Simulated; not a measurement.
Theory: DFT PBE, scalar-relativistic, plane waves, PAW. Settings: cutoff 420 eV, Γ-centred meshes spaced at most about 0.3 Å⁻¹, and about 0.25 Å⁻¹ or finer for metals (2π included), Gaussian smearing. No spin polarisation.

All energies are static (0 K, no zero-point motion).

Two forms of BaSbH₅ were relaxed alike.

1.

```cif
data_structure
_symmetry_space_group_name_H-M 'P4/mmm'
_symmetry_Int_Tables_number 123
_cell_length_a 3.8047
_cell_length_b 3.8047
_cell_length_c 6.0875
_cell_angle_alpha 90.000
_cell_angle_beta 90.000
_cell_angle_gamma 90.000
_cell_volume 88.12
loop_
_atom_site_label
_atom_site_type_symbol
_atom_site_symmetry_multiplicity
_atom_site_Wyckoff_symbol
_atom_site_fract_x
_atom_site_fract_y
_atom_site_fract_z
_atom_site_occupancy
Ba1 Ba 1 c 0.50000 0.50000 0.00000 1
Sb1 Sb 1 b 0.00000 0.00000 0.50000 1
H1 H 4 i 0.00000 0.50000 0.31827 1
H2 H 1 a 0.00000 0.00000 0.00000 1
```

2.

```cif
data_structure
_symmetry_space_group_name_H-M 'P4/mmm'
_symmetry_Int_Tables_number 123
_cell_length_a 3.9792
_cell_length_b 3.9792
_cell_length_c 5.3559
_cell_angle_alpha 90.000
_cell_angle_beta 90.000
_cell_angle_gamma 90.000
_cell_volume 84.81
loop_
_atom_site_label
_atom_site_type_symbol
_atom_site_symmetry_multiplicity
_atom_site_Wyckoff_symbol
_atom_site_fract_x
_atom_site_fract_y
_atom_site_fract_z
_atom_site_occupancy
Ba1 Ba 1 b 0.00000 0.00000 0.50000 1
Sb1 Sb 1 c 0.50000 0.50000 0.00000 1
H1 H 1 a 0.00000 0.00000 0.00000 1
H2 H 4 i 0.50000 0.00000 0.79643 1
```

Question: Which would you expect to be lower, and how large is the difference?

Answer: Cell 1 is lower, by 176 meV/atom. Cell 1 has space group P4/mmm (No. 123), 12.6 Å³/atom and no gap on its mesh; cell 2 has space group P4/mmm (No. 123), 12.1 Å³/atom and no gap. Counting H or Sb atoms around Ba (for each partner element, those within 1.25 times its shortest distance or 1.15 times the sum of covalent radii, where it is the nearest in units of that sum or under 1.3), cell 1 has Ba 20 and cell 2 has Ba 18. The lower one is the more open, so pressure narrows the difference. Even the lower one lies +0.11 eV/atom against the reference forms of the elements (uncorrected), a margin that errors in the energy of the gaseous reference can exceed. In cell 1, around Ba lie 12 H at 2.69–2.72 Å, 4 Ba at 3.80 Å and 8 Sb at 4.06 Å; Sb has 8 H at 2.20 Å and 2 H at 3.04 Å; H on a site of symmetry 2mm is surrounded by 2 Sb at 2.20 Å, 1 H at 2.21 Å, 6 H at 2.69–2.72 Å and 2 Ba at 2.72 Å; 1 more site not described. In cell 2, around Ba lie 10 H at 2.55–2.68 Å and 8 Sb at 3.88 Å; Sb has 8 H at 2.27 Å, 4 H at 2.81 Å and 8 Ba at 3.88 Å; around H on a site of symmetry 4/mmm lie 8 H at 2.27 Å, 2 Ba at 2.68 Å and 4 Sb at 2.81 Å; 1 more site not described. Both come from invented guesses.

These runs have no spin–orbit coupling, which can matter for Sb. With hydrogen, zero-point motion can shift such differences by 10 meV/atom or more. Cells relaxed within their symmetry can be saddle points.
